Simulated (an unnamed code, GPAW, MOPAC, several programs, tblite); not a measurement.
# Zr2CO2 (a single layer): cheap methods against density-functional theory

How much accuracy does each second buy? Zr2CO2 as a single layer in vacuum is computed with 8 methods of unlike cost, up to r2SCAN.

Method: no spin polarisation, static lattice; gaps from single points on the cell relaxed beforehand with r²SCAN, in MOPAC, tblite, the unnamed code, GPAW (versions at each run).

### Step 1. Starting point

It takes space group P-3m1 (No. 164, trigonal). Conventional cell: a = 3.301 Å, b = 3.301 Å, c = 33.200 Å, α = 90.00°, β = 90.00°, γ = 120.00°. C (site symmetry -3m) is surrounded by 6 Zr at 2.36 Å. Zr (site symmetry 3m) is surrounded by 3 O at 2.11 Å and 3 C at 2.36 Å. Around O (site symmetry 3m) lie 3 Zr at 2.11 Å.

As a file:

```cif
data_structure
_symmetry_space_group_name_H-M 'P-3m1'
_symmetry_Int_Tables_number 164
_cell_length_a 3.3015
_cell_length_b 3.3015
_cell_length_c 33.2000
_cell_angle_alpha 90.000
_cell_angle_beta 90.000
_cell_angle_gamma 120.000
_cell_volume 313.39
loop_
_atom_site_label
_atom_site_type_symbol
_atom_site_symmetry_multiplicity
_atom_site_Wyckoff_symbol
_atom_site_fract_x
_atom_site_fract_y
_atom_site_fract_z
_atom_site_occupancy
C1 C 1 a 0.00000 0.00000 0.00000 1
Zr1 Zr 2 d 0.33333 0.66667 0.04214 1
O1 O 2 d 0.66667 0.33333 0.06946 1
```

The cell holds a single layer (MXene monolayer) with vacuum along c; the form is built, and need not be the compound's stable one.

**Question.** The methods are PM6, PM7, GFN1-xTB (tblite), GFN2-xTB (tblite), coarse PBE, GLLB-SC, PBE, r2SCAN. What gap does r2SCAN give on this cell, and which other methods (full PBE left aside) come nearest to r2SCAN and farthest in gap?

| quantity | value |
| --- | --- |
| r2SCAN | gap 1.25 eV |
| gap: nearest and farthest of the other methods | coarse PBE (-0.29 eV), PM7 (+3.96 eV) |

**Reading.** For the gap, of the 5 methods compared (full PBE left aside), coarse PBE comes nearest to r2SCAN and PM7 is farthest. A minimal basis or a coarse cutoff and mesh shifts results by its own error, so closeness to r2SCAN can be chance. Cluster runs see only the k-points that fold onto the zone centre, so their gaps can miss the band edges. GLLB-SC is compared with its derivative discontinuity added. PM6 ended in an unphysical state and is left out of the comparison. CPU times on this cell: r2SCAN (29 s). r2SCAN is a yardstick, not the truth: it usually gives gaps below the measured ones.

Hardware used for the timed runs behind this: 1 to 2 threads of Arm Neoverse V2. The hosts were shared, and the unnamed code was a development build.
